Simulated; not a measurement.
This guess for Si₅Sn is about to be relaxed.

```cif
data_structure
_symmetry_space_group_name_H-M 'P-6m2'
_symmetry_Int_Tables_number 187
_cell_length_a 2.9463
_cell_length_b 2.9463
_cell_length_c 13.8411
_cell_angle_alpha 90.000
_cell_angle_beta 90.000
_cell_angle_gamma 120.000
_cell_volume 104.05
loop_
_atom_site_label
_atom_site_type_symbol
_atom_site_symmetry_multiplicity
_atom_site_Wyckoff_symbol
_atom_site_fract_x
_atom_site_fract_y
_atom_site_fract_z
_atom_site_occupancy
Si1 Si 2 g 0.00000 0.00000 0.66667 1
Si2 Si 2 h 0.33333 0.66667 0.83333 1
Si3 Si 1 d 0.33333 0.66667 0.50000 1
Sn1 Sn 1 a 0.00000 0.00000 0.00000 1
```

Level of theory: DFT PBE, scalar-relativistic, plane waves, PAW. Cutoff 420 eV, Gaussian smearing, Γ-centred meshes. Cell and atoms relax first on a coarse mesh and then on a finer one. In between, the cell is made exact in the group found at 0.06 Å. In metals the finer mesh still leaves noise of several meV/atom or more. The steps can't lower the symmetry of their start. No spin polarisation.

A guess keeps its type if space group and coordination stay and the shape of the cell changes little (axis ratios within about 15 %, angles within 6°); the volume may change.

Problem. Does this structure survive the relaxation?

Solution. It doesn't keep its type. The symmetry stays P-6m2 (No. 187). The volume per atom grows by 7.7 %, from 17.3 to 18.7 Å³. The shortest distance goes from 2.87 Å (Si–Sn and Si–Si) to 2.43 Å (Si–Si). The ratio c/a of the conventional cell changes by a factor of 0.61. Counting neighbours within 15 % of an atom's shortest distance, the start has Si 12, Sn 12 and the end Si 3/6/8, Sn 6. In detail, at the end Si on a site of symmetry 3m is surrounded by 3 Si at 2.43 Å, 3 Si at 2.62 Å, 1 Si at 3.24 Å and 1 Sn at 3.47 Å; around Si on a second site of symmetry 3m lie 3 Si at 2.43 Å, 1 Si at 2.91 Å and 3 Sn at 3.00 Å; around Sn lie 6 Si at 3.00 Å, 2 Si at 3.47 Å and 6 Sn at 3.57 Å; 1 more site not described.

```cif
data_structure
_symmetry_space_group_name_H-M 'P 1'
_symmetry_Int_Tables_number 1
_cell_length_a 3.5652
_cell_length_b 3.5652
_cell_length_c 10.1768
_cell_angle_alpha 90.000
_cell_angle_beta 90.000
_cell_angle_gamma 120.000
_cell_volume 112.02
loop_
_atom_site_label
_atom_site_type_symbol
_atom_site_fract_x
_atom_site_fract_y
_atom_site_fract_z
_atom_site_occupancy
Si1 Si 0.33333 0.66667 0.65898 1
Si2 Si 0.33333 0.66667 0.34102 1
Si3 Si 0.66667 0.33333 0.78575 1
Si4 Si 0.66667 0.33333 0.21425 1
Si5 Si 0.66667 0.33333 0.50000 1
Sn1 Sn 0.33333 0.66667 0.00000 1
```

The last run used a 12×12×4 mesh (in the run's order of axes) for its 6-atom cell and Gaussian smearing of 0.10 eV. A structure relaxed within its symmetry needn't be a true minimum. Another cell of Si5Sn relaxed alike, in P-3m1, lies 47 meV/atom lower, so this cell isn't the stable form at this level.

In counts of neighbours, a slash parts the counts of unlike sites.

Wall times with 6 atoms in the input, where recorded: PBE single point, 4.5 s; PBE cell relaxation (3 runs), 43 s to 5.3 min each. They ran on one thread of Intel Xeon Platinum 8259CL (Skylake/Cascade Lake). Launch command: `dft run input.yaml --threads 1 --pin off --max-ram 2560MiB --backend cpu --events-out ev --progress --plain --runs-dir out`. Each time covers all that its run computed. The hosts were shared, so the times are rough. The program was a development build.
